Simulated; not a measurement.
Below is a relaxed structure of Be3N2. The cell was found from a structure generator's guess, not taken from experiment.

Method: DFT PBE, scalar-relativistic, plane waves, PAW. Cutoff 420 eV, Γ-centred mesh, Gaussian smearing, no spin polarisation.

```
Be N
1.0
     2.88457    0.00000    0.00000
     0.00000    2.88457    0.00000
     0.00000    0.00000    4.16888
Be N
3 2
Direct
  0.00000 0.00000 0.00000
  0.50000 0.50000 0.50000
  0.00000 0.00000 0.50000
  0.50000 0.00000 0.72796
  0.00000 0.50000 0.27204
```

The zero of energy is the elements' standard structures at the same level (N₂ as a molecule); no fitted shifts are applied.

Task: Find its symmetry and describe it.

Result: P-4m2 (No. 115). Conventional cell: a = 2.885 Å, c = 4.169 Å. Be on its first site has 4 N at 1.83 Å and 2 Be at 2.08 Å; Be on its second site has 4 N at 1.73 Å and 4 Be at 2.04 Å; around Be on its third site lie 4 N at 1.73 Å and 6 Be at 2.04–2.08 Å; around N lie 4 Be at 1.73 Å and 2 Be at 1.83 Å.

Task: How far does it lie from the elements in energy?

Result: −0.906 eV/atom. A negative formation energy is needed for stability but isn't enough: competing phases decide.

Task: Is it a metal?

Result: No, the gap on the 8×8×6 mesh is 3.49 eV.

Task: From what recipe could a structure generator have reached it?

Result: One such recipe: ordered vacancies on the cation sites of antifluorite (P-4m2, No. 115). Other recipes can lead to the same cell.

The last run used an 8×8×6 mesh (in the run's order of axes) for its 5-atom cell and Gaussian smearing of 0.02 eV. Kohn–Sham gaps at this level usually fall short of measured ones. Symmetry constrained the relaxation, so the result can be a saddle point.

Wall-clock times with 5 atoms in the input, where recorded: PBE single point, 1.3 s; PBE cell relaxation (2 runs), 8.2 to 12 s each. They ran on one thread of Arm Neoverse V2. Launch command: `dft run input.yaml --threads 1 --pin off --max-ram 2048MiB --backend cpu --events-out ev --progress --plain --runs-dir out`. This isn't a like-for-like benchmark. The hosts were shared with other jobs. The program was a development build.
